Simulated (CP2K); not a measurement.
Runs of CP2K 2026.2 on GaF. Symmetry: P4/mmm, No. 123, tetragonal system. The conventional cell has a = 2.888 Å, b = 2.888 Å, c = 3.916 Å, α = 90.00°, β = 90.00°, γ = 90.00°. Around Ga (site symmetry 4/mmm) lie 8 F at 2.83 Å and 4 Ga at 2.89 Å. F (site symmetry 4/mmm) has 8 Ga at 2.83 Å and 4 F at 2.89 Å as nearest neighbours. The cell was built by a generator and needn't be a form met in nature.

```tsv
level	gap on the mesh (eV)	pressure (GPa)
WC	0.33	-7.0
RPBE	0.31	(a)
SCAN	(b)	-6.1
PBE	0.33	-3.6
revPBE	0.31	-1.7
PBEsol	0.32	-6.9
LDA	0.40	-9.3
```

Alike in all rows: task single point; potentials or basis POTENTIAL_UZH Ga GTH-PBE-q13, F GTH-PBE-q7; TZVP-MOLOPT-PBE-GTH basis; no spin polarisation; cell as given; k mesh 9 × 9 × 7; smearing fermi-dirac 0.05 eV.

Problem. Fill in the values left out.

Solution. (a) -1.0; (b) 0.49.

Caveats: an odd mesh through Γ misses points on the zone boundary, where band edges often lie; the basis of atomic orbitals isn't converged, which shifts pressures, moduli and gaps; the potentials were made for another functional, which shifts forces and pressure (some runs).

A k mesh can miss the band edges, and the runs leave out spin-orbit coupling on Ga.

Not every run made on this cell is shown here.

Wall-clock times with 2 atoms in the input: LDA single point, 58 s; WC single point, 60 s; PBEsol single point, 61 s; revPBE single point, 63 s; PBE single point, 64 s; RPBE single point, 66 s; SCAN single point, 2 min. They ran on one thread of Arm Neoverse V2. Each time covers all that its run computed. The hosts were shared with other jobs, which can slow a run.
